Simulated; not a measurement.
# HfGe (Pm-3m): convergence with k mesh

Aim: find how far k mesh must go before the results for HfGe settle, at PBE. This setting moves, with any that are tied to it; all else stays.

All numbers are computed with an electronic-structure code; they aren't measurements. Logs are shortened: lines on timing, memory, paths and dates and some standing lists are left out, and cuts for length are marked.

**1. Starting point**

The structure is cubic, space group Pm-3m (No. 221). The conventional cell has a = 3.596 Å, b = 3.596 Å, c = 3.596 Å, α = 90.00°, β = 90.00°, γ = 90.00°. Hf (site symmetry m-3m) has 8 Ge at 3.11 Å as nearest neighbours. Ge (site symmetry m-3m) has 8 Hf at 3.11 Å as nearest neighbours.

The cell was built by a generator and needn't be a form met in nature.

**2. With k mesh 2 × 2 × 2**

Input file input.yaml:

```yaml
crystal:
  lattice:
    - [3.59576931, 0.0, 0.0]
    - [0.0, 3.59576931, 0.0]
    - [0.0, 0.0, 3.59576931]
  atoms:
    - { symbol: Hf, position: [0.0, 0.0, 0.0] }
    - { symbol: Ge, position: [0.5, 0.5, 0.5] }
hamiltonian:
  xc: pbe
  pseudopotentials: { kind: nc_fr, accuracy: standard }
magnetization:
  noncollinear: true
  spin_orbit: true
kpoints:
  mp_grid: { grid: [2, 2, 2] }
scf:
  occupations: { method: fermi_dirac, width: 0.1 }
output:
  forces: true
  stress: true
  eigenvalues: true
```

Potentials or basis: PseudoDojo standard (PBE files).

On the command line:

```console
dft run input.yaml --threads 2 --pin off --max-ram 5632MiB --backend cpu --events-out ev --progress --plain --runs-dir out
```

Output:

```text
Warning: RAYON_NUM_THREADS=2 ignored (pool sized by the plan → 2); use --threads N
Engine: dft, aarch64-unknown-linux-gnu
Pseudopotentials: kind: nc_fr
Pseudopotential: Hf, nc_fr, valence charge 12, recommended cutoff 789.130201 eV (normal), Hf.nc_fr.paw (PseudoDojo's, or run here from an input of PseudoDojo's; its table is named by hamiltonian.pseudopotentials.accuracy)
Pseudopotential: Ge, nc_fr, valence charge 14, recommended cutoff 1061.244064 eV (normal), Ge.nc_fr.paw (PseudoDojo's, or run here from an input of PseudoDojo's; its table is named by hamiltonian.pseudopotentials.accuracy)
Functional definition: PBE
  parameter kappa = 0.804
  parameter beta = 0.06672455060314922
  exchange = pbe_x(kappa = kappa, mu = beta*pi^2/3)
  correlation = pbe_c(beta = beta)
non-collinear run that drives no moment, with spin-orbit: no starting moment large enough to seed its density (crystal.atoms[].spin), no starting occupations that ask for one, no magnetisation constraint and no magnetic field, so the semilocal B_xc is pinned to zero
Crystal: 2 atoms, lattice volume = 46.492 Å³
Basis set: ecut = 1061.244064 eV, 3743 PW (Γ), exchange–correlation on 80×80×80 points (8 copies of the dense FFT grid, shifted against one another)
Bands: 34, of which v1, the nominal top of the filled ones, is band 26 counted from 1 (25 counted from 0)
Symmetry: 48 space group operations + 48 with time reversal
Magnetic group: BNS 221.93 (UNI 1595), of the structure as read, at distance tolerance 3.6e-5 Å
k-points: 4 of 8
Projection manifold: j_resolved (fully-relativistic pseudo-atomic orbitals)
Non-local potential: Hf, projectors of the file, l = 0: 2, l = 1: 4, l = 2: 4, l = 3: 4
Non-local potential: Ge, projectors of the file, l = 0: 2, l = 1: 4, l = 2: 4
Initial density: superposition of atomic densities (chi_scale 0.1, normalization cell, long waves kept (reshape's long-wave potential 0.00 eV rms))
Initial wavefunctions: pseudopotential atomic-orbital guess
Functional: x = pbe(κ = 0.804, μ = 0.2195149727645171), c = pbe(β = 0.06672455060314922)
SCF iter   1: F=—  HF=-3969.865691 eV  |F-HF|=—  |Δ(HF+E_count)|=         —  Δρ=4.66e-2  dr2=1.63e0  dr2_m=0.00e0 (ungated)  ethr=3.10e-3  |M|=0.00e0 ∫|m|=0.00e0 μB  |m|>n=0.0e0 m-floor=0.0e0 τ_xc=0.0e0  β_m=0.30  ⟨swp⟩=7.8  Hψ=346  notcnv=0  defer=2
preconditioner: auto → Kerker (q_TF=auto, 2.476 Å⁻¹)  [metal: Δε(μ)=0.202 eV  Ē_g=16.554 eV  σ=0.100 eV  W_gap=0.39  n_scr=18 (ndim 8)  ℏωp=23.1 eV  f_vac=0.000  D(μ)=2.87/eV (n_scr^D=26)]
spin=Noncollinear: Kerker preconditioning applied to the charge; magnetization (m_x, m_y, m_z) channels mix plain (no charge-response kernel on spin).
SCF iter   2: F=—  HF=-3969.572906 eV  |F-HF|=—  |Δ(HF+E_count)|=   2.93e-1  Δρ=3.34e-2  dr2=8.73e-1  dr2_m=0.00e0 (ungated)  ethr=3.10e-3  |M|=0.00e0 ∫|m|=0.00e0 μB  |m|>n=0.0e0 m-floor=0.0e0 τ_xc=0.0e0  β_m=0.65  ⟨swp⟩=1.8  Hψ=101  notcnv=0  defer=2
SCF iter   3: F=—  HF=-3969.277952 eV  |F-HF|=—  |Δ(HF+E_count)|=   2.95e-1  Δρ=7.88e-3  dr2=2.26e-2  dr2_m=0.00e0 (ungated)  ethr=3.10e-3  |M|=0.00e0 ∫|m|=0.00e0 μB  |m|>n=0.0e0 m-floor=0.0e0 τ_xc=0.0e0  β_m=0.82  ⟨swp⟩=2.8  Hψ=126  notcnv=0  defer=2
SCF iter   4: F=—  HF=-3969.270690 eV  |F-HF|=—  |Δ(HF+E_count)|=   7.26e-3  Δρ=1.86e-3  dr2=2.07e-3  dr2_m=0.00e0 (ungated)  ethr=8.71e-5  |M|=0.00e0 ∫|m|=0.00e0 μB  |m|>n=0.0e0 m-floor=0.0e0 τ_xc=0.0e0  β_m=0.91  ⟨swp⟩=3.2  Hψ=145  notcnv=0  defer=4
SCF iter   5: F=—  HF=-3969.270001 eV  |F-HF|=—  |Δ(HF+E_count)|=   6.89e-4  Δρ=4.14e-4  dr2=6.94e-5  dr2_m=0.00e0 (ungated)  ethr=7.96e-6  |M|=0.00e0 ∫|m|=0.00e0 μB  |m|>n=0.0e0 m-floor=0.0e0 τ_xc=0.0e0  β_m=0.96  ⟨swp⟩=2.2  Hψ=106  notcnv=0  defer=4
SCF iter   6: F=—  HF=-3969.269915 eV  |F-HF|=—  |Δ(HF+E_count)|=   8.63e-5  Δρ=6.50e-5  dr2=1.94e-6  dr2_m=0.00e0 (ungated)  ethr=2.67e-7  |M|=0.00e0 ∫|m|=0.00e0 μB  |m|>n=0.0e0 m-floor=0.0e0 τ_xc=0.0e0  β_m=0.98  ⟨swp⟩=2.5  Hψ=116  notcnv=0  defer=4
SCF iter   7: F=-3969.269915 eV  HF=-3969.269915 eV  |F-HF|=3.44e-9  |Δ(HF+E_count)|=   1.15e-8  Δρ=8.41e-6  dr2=2.57e-8  dr2_m=0.00e0 (ungated)  ethr=3.85e-10  |M|=0.00e0 ∫|m|=0.00e0 μB  |m|>n=0.0e0 m-floor=0.0e0 τ_xc=0.0e0  ⟨swp⟩=10.2  Hψ=443  notcnv=0
SCF 1 converged in 7 iterations: F = -3969.269915 eV  dr2 = 2.57e-8
SCF converged after 7 iterations
Magnetization: |M| = 0.0000 μB,  M = (+0.0000, +0.0000, +0.0000) μB
Absolute magnetization: 0.0000 μB (∫|m|)
  site 0: m = (+0.0000, +0.0000, +0.0000) μB, |m| = 0.0000 μB  (R = 1.28 Å)
  site 1: m = (+0.0000, +0.0000, +0.0000) μB, |m| = 0.0000 μB  (R = 1.28 Å)
Free energy (F): -3969.269915 eV
Harris-Foulkes:  -3969.269915 eV  (|F-HF|=3.44e-9)
Internal energy: -3969.176194 eV  (E = F + TS)
E sigma→0 (E₀):  -3969.223054 eV
Entropy (-TS):   -0.093722 eV (-46.861 meV/atom)
Fermi energy:    11.646766 eV
--- Per-component energies (eV) ---
  E_band       = -283.976784
  E_kinetic    = 2213.975293
  E_local      = -2394.527212  (includes V_loc(G=0)·N_el)
  E_nonlocal   = -1212.762538
  E_hartree    = 875.010619
  E_xc         = -979.765841
  E_vxc        = -640.688664  (∫ρ·V_xc dr)
  E_ewald      = -2471.106514
  E_smearing   = -0.093722  (= −TS)
  E_closure    = -0.000000  (closes the sum)
  Σ components = -3969.269915   (vs F -3969.269915, Δ=0.00e0)
--- Forces (eV/Å), atoms counted from 1 ---
  atom   1  Hf     0.00000000    -0.00000000    -0.00000000
  atom   2  Ge    -0.00000000    -0.00000000     0.00000000
  max |Σ_I F_I| component: 8.82e-24 eV/Å
--- Stress (GPa, compression-positive) ---
      -20.455860       0.000000       0.000000
        0.000000     -20.455860       0.000000
        0.000000      -0.000000     -20.455860
  P = ⅓ Tr σ = -20.4559 GPa (-204.559 kbar)
--- Band table (eV) ---
  k-point 0: bands = ["-50.5167", "-50.5167", "-24.7665", "-24.7665", "-16.9742", "-16.9742", "-16.9742", "-16.9742", "-13.2873", "-13.2873", "-13.2873", "-13.2873", "-12.7040", "-12.7040", "-12.7040", "-12.7040", "-12.7010", "-12.7010", "1.2605", "1.2605", "10.8484", "10.8484", "10.8484", "10.8484", "12.6308", "12.6308", "13.1638", "13.1638", "13.1638", "13.1638", "14.4414", "14.4414", "14.6817", "14.6817"]
  k-point 1: bands = ["-50.5133", "-50.5133", "-24.7844", "-24.7844", "-17.0759", "-17.0759", "-16.9621", "-16.9621", "-13.2867", "-13.2867", "-13.2818", "-13.2818", "-12.7034", "-12.7034", "-12.7012", "-12.7012", "-12.6954", "-12.6954", "3.1406", "3.1406", "6.1971", "6.1971", "11.3357", "11.3357", "11.4527", "11.4527", "11.6461", "11.6461", "15.0600", "15.0600", "15.8492", "15.8492", "17.3012", "17.3012"]
  k-point 2: bands = ["-50.5100", "-50.5100", "-24.8008", "-24.8008", "-17.1102", "-17.1102", "-17.0012", "-17.0012", "-13.2867", "-13.2867", "-13.2831", "-13.2831", "-12.7080", "-12.7080", "-12.7005", "-12.7005", "-12.6918", "-12.6918", "3.7078", "3.7078", "8.8218", "8.8218", "9.0747", "9.0747", "10.1650", "10.1650", "13.2238", "13.2238", "13.3893", "13.3893", "14.5956", "14.5956", "14.7691", "14.7691"]
  k-point 3: bands = ["-50.5067", "-50.5067", "-24.8167", "-24.8167", "-17.0952", "-17.0952", "-17.0952", "-17.0952", "-13.2791", "-13.2791", "-13.2791", "-13.2791", "-12.7091", "-12.7091", "-12.6895", "-12.6895", "-12.6895", "-12.6895", "5.3381", "5.3381", "8.2151", "8.2151", "8.2508", "8.2508", "8.2508", "8.2508", "13.8871", "13.8871", "15.0142", "15.0142", "15.0142", "15.0142", "16.2602", "16.2602"]
```

Wall time 1.7 s (2 threads of Arm Neoverse V2, shared host); peak memory 0.46 GiB.

What came out:

| Property | Result |
| --- | --- |
| Free energy | -3969.2699 eV |
| Pressure | -20.5 GPa |
| Band gap on the k mesh | none (metal or under the smearing width) |

**3. With k mesh 3 × 3 × 3**

Edit input.yaml of step 2 so:

```diff
@@ -15,3 +15,3 @@
 kpoints:
-  mp_grid: { grid: [2, 2, 2] }
+  mp_grid: { grid: [3, 3, 3] }
 scf:
```

Potentials or basis: PseudoDojo standard (PBE files).

On the command line:

```console
dft run input.yaml --threads 2 --pin off --max-ram 5632MiB --backend cpu --events-out ev --progress --plain --runs-dir out
```

It took 1.6 s on 2 threads of Arm Neoverse V2, shared host; peak memory 0.46 GiB.

Results:

```
Free energy            : -3968.7480 eV
Pressure               : -16.4 GPa
Band gap on the k mesh : none (metal or under the smearing width)
```

**4. With k mesh 4 × 4 × 4**

Edit input.yaml of step 3 so:

```diff
@@ -15,3 +15,3 @@
 kpoints:
-  mp_grid: { grid: [3, 3, 3] }
+  mp_grid: { grid: [4, 4, 4] }
 scf:
```

On the command line:

```console
dft run input.yaml --threads 2 --pin off --max-ram 5632MiB --backend cpu --events-out ev --progress --plain --runs-dir out
```

Wall time 3.3 s (2 threads of Arm Neoverse V2, shared host); peak memory 0.51 GiB.

Results:

```
Free energy            : -3968.6486 eV
Pressure               : -14.9 GPa
Band gap on the k mesh : none (metal or under the smearing width)
```

**5. With k mesh 5 × 5 × 5**

Edit input.yaml of step 4 so:

```diff
@@ -15,3 +15,3 @@
 kpoints:
-  mp_grid: { grid: [4, 4, 4] }
+  mp_grid: { grid: [5, 5, 5] }
 scf:
```

On the command line:

```console
dft run input.yaml --threads 2 --pin off --max-ram 5632MiB --backend cpu --events-out ev --progress --plain --runs-dir out
```

Run time: 3.3 s. Hardware: 2 threads of Arm Neoverse V2, shared host; peak memory 0.51 GiB.

Results:

```yaml
Free_energy: -3968.6589 eV
Pressure: -15.4 GPa
Band_gap_on_the_k_mesh: none (metal or under the smearing width)
```

**6. With k mesh 7 × 7 × 7**

Edit input.yaml of step 5 so:

```diff
@@ -15,3 +15,3 @@
 kpoints:
-  mp_grid: { grid: [5, 5, 5] }
+  mp_grid: { grid: [7, 7, 7] }
 scf:
```

Potentials or basis: PseudoDojo standard (PBE files).

On the command line:

```console
dft run input.yaml --threads 2 --pin off --max-ram 5632MiB --backend cpu --events-out ev --progress --plain --runs-dir out
```

It took 6 s on 2 threads of Arm Neoverse V2, shared host; peak memory 0.56 GiB.

It converged, with:

- Free energy: -3968.6579 eV
- Pressure: -15.7 GPa
- Band gap on the k mesh: none (metal or under the smearing width)

**7. With k mesh 8 × 8 × 8**

Edit input.yaml of step 6 so:

```diff
@@ -15,3 +15,3 @@
 kpoints:
-  mp_grid: { grid: [7, 7, 7] }
+  mp_grid: { grid: [8, 8, 8] }
 scf:
```

On the command line:

```console
dft run input.yaml --threads 2 --pin off --max-ram 5632MiB --backend cpu --events-out ev --progress --plain --runs-dir out
```

Wall time 11 s (2 threads of Arm Neoverse V2, shared host); peak memory 0.64 GiB.

The run converged. Its results:

```yaml
Free_energy: -3968.6584 eV
Pressure: -15.4 GPa
Band_gap_on_the_k_mesh: none (metal or under the smearing width)
```

**8. With k mesh 10 × 10 × 10**

Edit input.yaml of step 7 so:

```diff
@@ -15,3 +15,3 @@
 kpoints:
-  mp_grid: { grid: [8, 8, 8] }
+  mp_grid: { grid: [10, 10, 10] }
 scf:
```

On the command line:

```console
dft run input.yaml --threads 2 --pin off --max-ram 5632MiB --backend cpu --events-out ev --progress --plain --runs-dir out
```

It took 18 s on 2 threads of Arm Neoverse V2, shared host; peak memory 0.75 GiB.

The run converged. Its results:

* Free energy: -3968.6460 eV
* Pressure: -15.4 GPa
* Band gap on the k mesh: none (metal or under the smearing width)

**9. With k mesh 12 × 12 × 12**

Edit input.yaml of step 8 so:

```diff
@@ -15,3 +15,3 @@
 kpoints:
-  mp_grid: { grid: [10, 10, 10] }
+  mp_grid: { grid: [12, 12, 12] }
 scf:
```

Potentials or basis: PseudoDojo standard (PBE files).

On the command line:

```console
dft run input.yaml --threads 2 --pin off --max-ram 5632MiB --backend cpu --events-out ev --progress --plain --runs-dir out
```

It took 23 s on 2 threads of Arm Neoverse V2, shared host; peak memory 0.89 GiB.

The run converged. Its results:

| Property | Result |
| --- | --- |
| Free energy | -3968.6467 eV |
| Pressure | -15.5 GPa |
| Band gap on the k mesh | none (metal or under the smearing width) |

**10. Result**

```
      k mesh  energy less the tightest run, at zero smearing (meV/atom)  pressure (GPa)  SCF cycles  CPU time (s)  peak memory (GiB)
   2 × 2 × 2                                                    -310.62          -20.46           7           3.1               0.46
   3 × 3 × 3                                                     -50.95          -16.36           8           3.1               0.46
   4 × 4 × 4                                                      -3.50          -14.89           8           6.4               0.51
   5 × 5 × 5                                                      -5.47          -15.40           8           6.4               0.51
   7 × 7 × 7                                                      -6.31          -15.70           8            12               0.56
   8 × 8 × 8                                                      -6.16          -15.45           8            23               0.64
10 × 10 × 10                                                       0.63          -15.43           8            36               0.75
12 × 12 × 12                                                       0.00          -15.51           8            45               0.89
```

Against the tightest run, the energy stays within 1 meV/atom from 10 × 10 × 10 on; the pressure stays within 0.1 GPa from 8 × 8 × 8 on. Meshes of other sizes hit other points, so gaps and Fermi surfaces needn't settle smoothly. The tightest run that finished is the yardstick and may itself not be fully converged.

Caveats: so large a pressure means that the cell lies far from this level's equilibrium, or that cutoff or potentials fall short.
